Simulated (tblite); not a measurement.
# How the settings of tblite move a run on SnS

Simulated with tblite 0.8.0. This is a test of settings. The cell was built from a prototype and was relaxed with r2SCAN in plane waves (unnamed code). Not every such cell is a known phase. All runs are without spin polarisation.

It is cubic, F-43m (No. 216); a = 6.480 Å in the conventional setting, 34.02 Å³ an atom. Sn is surrounded by 4 S at 2.81 Å; S is surrounded by 4 Sn at 2.81 Å.

The base run uses GFN1-xTB on a cluster of 64 atoms.

```python
import json
from ase import Atoms
from ase.build import make_supercell
from ase.units import Bohr, GPa, Hartree
from tblite.interface import Calculator

atoms = Atoms(['Sn', 'S'],
              cell=[[0.0, 3.240126, 3.240126], [3.240126, -0.0, 3.240126], [3.240126, 3.240126, -0.0]],
              scaled_positions=[[0.0, -0.0, -0.0], [0.25, 0.25, 0.25]],
              pbc=True)
cluster = make_supercell(atoms, [[-2, 2, 2], [-2, -2, 2], [2, -2, 2]])
calc = Calculator('GFN1-xTB', cluster.numbers, cluster.positions / Bohr, lattice=cluster.cell[:] / Bohr, periodic=cluster.pbc)
calc.set('temperature', 0.02 / Hartree)
calc.set('max-iter', 150)
res = calc.singlepoint()
levels = res.get('orbital-energies') * Hartree
nv = round(res.get('orbital-occupations').sum() / 2)
cells = len(cluster) // len(atoms)
out = {'energy_per_cell': res.get('energy') * Hartree / cells, 'homo': levels[nv - 1], 'lumo': levels[nv],
       'stress': (-res.get('virial') * Hartree / cluster.get_volume() / GPa).tolist(), 'charges': res.get('charges')[:len(atoms)].tolist(), 'electrons': 2 * nv / cells}
json.dump(out, open('results.json', 'w'))
for key, value in out.items():
    print(key, value)
```

Command: `python run.py`. It took 3.9 s on 1 thread of Arm Neoverse N1, on a shared host, peak memory 0.14 GiB.

It converged with a gap of 1.03 eV and a pressure of -8.90 GPa (positive in compression). xTB was fitted to molecules, so gaps, charges and pressures of solids can be far off.

Each further run moved one setting: temperature (electronic temperature in eV); accuracy (scale of the thresholds); cluster (size of the cluster in conventional cells). Changes are from the base run, which isn't itself converged in every setting; energies of another Hamiltonian, functional, basis or charge aren't compared, and those at a high electronic temperature are mostly its entropy term.

```
                            setting  how it ended  gap change (eV)  energy change (meV/atom)  pressure change (GPa)  time (s)
                temperature = 0.001     converged             0.00                       0.0                   0.00       3.9
                    accuracy = 0.01     converged             0.00                       0.0                   0.00         4
                    accuracy = 10.0     converged             0.00                       0.0                   0.00       3.2
temperature = 2.0 (poor on purpose)     converged             1.36                   -2872.2                  10.47       4.1
  cluster = 1x1x1 (poor on purpose)     converged             0.01                     212.0                   1.87       1.1
```

temperature = 0.001 changes nothing that matters here. accuracy = 0.01 changes nothing that matters here. accuracy = 10.0 changes nothing that matters here.

Spin-orbit coupling is left out, which matters wherever the heavy atoms make up the band edges.
